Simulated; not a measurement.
**What DFT gives for Cd2SnF**

```
Cd Sn F
1.0
     4.22783    0.03339   -0.07396
     0.03339    4.20802    0.03569
    -0.15732    0.07590    8.98469
Cd Sn F
4 2 2
Cartesian
  1.0132 0.8624 3.1892
  3.2297 3.1885 5.7293
  1.0158 3.2354 0.1288
  3.1071 1.1102 -0.0326
  1.1217 1.2781 7.3760
  3.2340 3.2164 1.8358
  0.9571 3.1776 4.4188
  3.1218 1.2496 4.4936
```

Single point with PBE, no spin polarisation. Cutoff 420 eV, PAW datasets, 4×4×2 (shifted by 0.5, 0.5, 0.5 steps) k mesh, fermi-dirac filling (width 0.1229 eV).

Problem. Metal or insulator?

Solution. It is a metal, with about 3.7 states/eV a cell as the mean within 0.25 eV of the Fermi level, mostly Sn p (63 %) and Cd s (17 %).

Problem. Describe some of the short contacts.

Solution. Cd–F at 2.24 Å: least valence density 0.39 e/Å³ and ELF 0.10 there. Cd–Sn at 2.42 Å: least valence density 0.54 e/Å³ and ELF 0.29 there. Cd–Cd at 2.94 Å: least valence density 0.22 e/Å³ and ELF 0.25 there. Both are smooth PAW fields, read partly inside the augmentation spheres.

Problem. Is it stable against the elements?

Solution. -0.39 eV an atom against the elements' usual phases (free molecules for gases, crystals otherwise, with no correction for O₂ or N₂), so it is bound against them; other compounds may still compete. Relaxing would lower it.

Problem. Which atom feels the largest force, and which way?

Solution. The largest is on Sn5: 4.96 eV/Å, components (-2.50, -0.23, -4.28). It makes 160° with the line to a nearest neighbour, Cd4 at 2.42 Å, pointing away from it.

Origin: a cell with some sites substituted, so it need not be a known compound. Caveats: many states at the Fermi level without spin polarisation, so a magnetic state may lie lower; the k mesh is coarse if the cell is a metal; atoms or cell far from equilibrium.

Run time: the run behind this (8 atoms in its input) took 50 s of wall time on 2 threads (processor not recorded). The program was a development build.
